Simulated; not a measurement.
BiSe₂: from a trial structure to a relaxed crystal

The calculation used DFT PBE, scalar-relativistic, plane waves, PAW. Cutoff 420 eV, Γ-centred k mesh, Gaussian smearing, no spin polarisation in the final step.

The start puts BiSe₂ on the CaC2 structure type (I4/mmm, No. 139), with Bi in place of Ca, Se in place of C, at a guessed volume.

```xyz
3
Lattice="-2.3885 2.3885 3.9173 2.3885 -2.3885 3.9173 2.3885 2.3885 -3.9173" Properties=species:S:1:pos:R:3 pbc="T T T"
Bi    0.0000    0.0000    0.0000
Se    0.0000    0.0000    4.6459
Se    0.0000    0.0000    3.1887
```

Steps on the 6×6×6 mesh (3 atoms). 11 of 12 steps are shown, and the free energy counts from the last. Trial steps that were taken back and renewals of the plane-wave basis can be among the rows.

```tsv
step	ΔF (meV/atom)	V (Å³/atom)	P (GPa)	largest force component (eV/Å)
1	6897.9	29.80	71.05	80.451
2	1324.0	30.24	16.69	15.914
3	736.7	30.62	7.77	8.736
4	257.7	28.93	2.26	3.257
5	60.0	26.91	2.08	1.266
6	8.9	26.39	1.88	0.357
7	6.2	27.12	0.30	0.128
9	5.0	26.96	-0.02	0.026
10	0.7	26.96	-0.11	0.028
11	0.0	26.96	0.03	0.025
12	0.0	26.96	0.03	0.025
```

Steps on the 16×16×16 mesh (3 atoms). 4 of 7 steps are shown, and the free energy counts from the last.

```
step  ΔF (meV/atom) V (Å³/atom) P (GPa) largest force component (eV/Å)
   1            2.4        26.96    -0.10                           0.078
   2            1.5        27.01     0.19                           0.054
   3            0.2        27.69     0.11                           0.014
   7            0.0        27.89     0.00                           0.000
```

A final relaxation ran on a 16×16×16 mesh. The relaxed crystal, I4/mmm (No. 139):

```
Bi Se
1.0
    -2.06409    2.06409    4.90917
     2.06409   -2.06409    4.90917
     2.06409    2.06409   -4.90917
Bi Se
1 2
Direct
  0.00000 0.00000 0.00000
  0.62466 0.62466 0.00000
  0.37534 0.37534 0.00000
```

| Quantity | Value |
| --- | --- |
| Volume per atom | 27.89 Å³ |
| Density | 7.28 g/cm³ |
| Energy over the elements | 0.12 eV/atom |
| Gap on the 16×16×16 mesh | 0 eV (a metal) |

Formation energies are uncorrected and refer to the elements' standard structures at the same level.

The final run used a 16×16×16 mesh on its 3-atom cell and 0.10 eV smearing. For metals, differences of a few meV/atom aren't resolved. Spin–orbit coupling is left out.

A structure relaxed within its symmetry needn't be a true minimum.

Cost: 3 runs of about 6 core-minutes in all, on Intel Xeon Platinum 8375C (Ice Lake) (shared hosts).